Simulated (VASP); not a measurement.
The system is In2SbAs.

```xyz
16
Lattice="-3.1851 -6.3702 -3.1851 -6.3702 3.1851 3.1851 0.0000 6.3702 -6.3702" Properties=species:S:1:pos:R:3 pbc="T T T"
In   -4.7776    1.5925   -4.7776
In   -1.5925    4.7776   -4.7776
In   -4.7776   -1.5925   -1.5925
In   -1.5925    1.5925   -1.5925
In   -7.9627    4.7776   -4.7776
In   -7.9627    1.5925   -1.5925
In   -4.7776    4.7776   -1.5925
In   -4.7776    1.5925    1.5925
Sb   -3.1851    3.1851   -6.3702
Sb   -3.1851    0.0000   -3.1851
Sb    0.0000    3.1851   -3.1851
Sb    0.0000    0.0000    0.0000
As   -6.3702    3.1851   -3.1851
As   -3.1851    6.3702   -3.1851
As   -6.3702    0.0000    0.0000
As   -3.1851    3.1851    0.0000
```

The cell comes from a database or a generator and needn't be the stable form of this composition.

- Program: VASP 6.6.1
- Task: relaxation of cell and atoms
- Functional: PBEsol
- Potentials or basis: VASP PAW PBE potentials, release 64 (In_d, Sb, As)
- Cutoff: 600 eV
- k mesh: 2 × 2 × 2
- Occupations: gaussian, width 0.02 eV
- Spin: no spin polarisation

At the start: pressure -0.8 GPa; volume 32.31 Å³/atom.

Problem. How do energy, volume and symmetry change on relaxing?

Solution. Over 21 steps the energy falls by 38.2 meV/atom and the volume is 31.45 Å³/atom (-2.7 %); space group Cm (No. 8, to 0.05 Å).

Step by step:
```csv
step,energy change (eV),largest force (eV/Å),pressure (GPa),volume (Å³)
1,0.0000,1.0738,-0.77,516.99
2,-0.3375,0.6774,0.05,505.53
3,-0.4691,0.3859,1.38,491.15
4,-0.5621,0.3096,-0.24,506.13
5,-0.5700,0.3094,0.09,502.75
6,-0.5964,0.1672,-0.08,504.36
7,-0.6006,0.1018,-0.18,505.28
8,-0.6048,0.0759,0.11,502.32
9,-0.6050,0.0674,0.04,502.91
10,-0.6069,0.0459,0.05,503.13
11,-0.6085,0.0452,-0.03,503.59
12,-0.6098,0.0318,0.01,502.98
13,-0.6100,0.0370,0.07,502.47
14,-0.6108,0.0368,0.04,502.84
15,-0.6112,0.0394,-0.01,503.29
16,-0.6113,0.0401,-0.01,503.40
17,-0.6116,0.0217,-0.01,503.34
18,-0.6117,0.0078,0.00,503.25
19,-0.6117,0.0058,0.00,503.27
20,-0.6117,0.0059,0.00,503.26
21,-0.6117,0.0025,0.00,503.24
```

Final structure:
```
CELL_PARAMETERS angstrom
-3.14353 -6.32606 -3.16355
-6.29759 3.17217 3.15568
-0.01075 6.32393 -6.31216
ATOMIC_POSITIONS crystal
In 0.64114 0.45313 0.65975
In 0.11507 0.20224 0.77830
In 0.64114 0.45313 0.15975
In 0.11507 0.20224 0.27830
In 0.61034 0.92243 0.90244
In 0.61034 0.92243 0.40244
In 0.13620 0.67569 0.53384
In 0.13620 0.67569 0.03384
Sb 0.49994 0.25283 0.87515
Sb 0.49994 0.25283 0.37515
Sb 0.99517 0.99206 0.49905
Sb 0.99517 0.99206 0.99905
As 0.49830 0.74392 0.62509
As 0.00384 0.50769 0.75138
As 0.49830 0.74392 0.12509
As 0.00384 0.50769 0.25138
```

Caveat: the k mesh is coarse (spacing up to 0.43 Å⁻¹), so the values aren't converged; the PAW data sets were made with another functional, which shifts forces and pressure a little.

Timing: the PBEsol cell relaxation behind this (16 atoms in its input) took 37 min of wall time on 8 MPI ranks of Intel Xeon Platinum 8488C (Sapphire Rapids). Command: `mpirun -np 8 vasp_std > vasp.out`. The host was shared, so the time is rough.
